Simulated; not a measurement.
# CeB2C2 with different potentials

System: CeB2C2 (parent space group No. 131, strained and rattled), 10 atoms in the cell.

```xyz
10
Lattice="3.8586 0.0398 0.0139 0.0398 3.7907 -0.0717 0.0274 -0.1409 7.5581" Properties=species:S:1:pos:R:3 pbc="T T T"
Ce    0.8789    3.2295    4.3019
Ce    0.8138    3.1897    0.6712
B     1.6684    1.3142    6.3063
B     0.0549    1.3071    6.3620
B     2.7971    0.3154    2.6108
B     2.8140    2.4561    2.4976
C     2.8820    0.0780    6.3308
C     2.7777    2.5080    6.4051
C     0.1872    1.3820    2.5807
C     1.6565    1.4215    2.5221
```

All runs use PBE; k-mesh 3×3×2 Γ-centred; Fermi–Dirac smearing of 0.15 eV; no spin polarisation; no spin–orbit coupling. The program's pressures include its basis correction.

```csv
run,pressure (GPa),Fy on C7 (eV/Å)
"built-in PAW soft set 1, 420 eV",0.87,2.676
"unnamed code hand-made PAW, 820 eV",0.83,2.675
"built-in PAW hard set, 700 eV",0.85,2.671
```

(1) What does the all-electron calculation give for these quantities?

Results:

(1) All-electron LAPW, inner shells by Dirac's equation: pressure 0.85 GPa, Fy on C7 2.670 eV/Å. All forces:

```tsv
atom	Fx (eV/Å)	Fy (eV/Å)	Fz (eV/Å)
Ce1	0.199	0.193	1.175
Ce2	0.646	1.001	-0.447
B3	1.862	-0.444	0.192
B4	-1.098	-0.902	-0.182
B5	0.363	0.412	-0.205
B6	0.608	0.572	0.131
C7	-1.972	2.670	0.162
C8	0.897	-1.867	-0.666
C9	0.316	-0.495	-0.268
C10	-1.821	-1.141	0.108
```

The k-mesh is coarse, so these values belong to this mesh and can lie far from the converged ones. The open f shell is treated without spin here, so this is a model state and not the ground state.
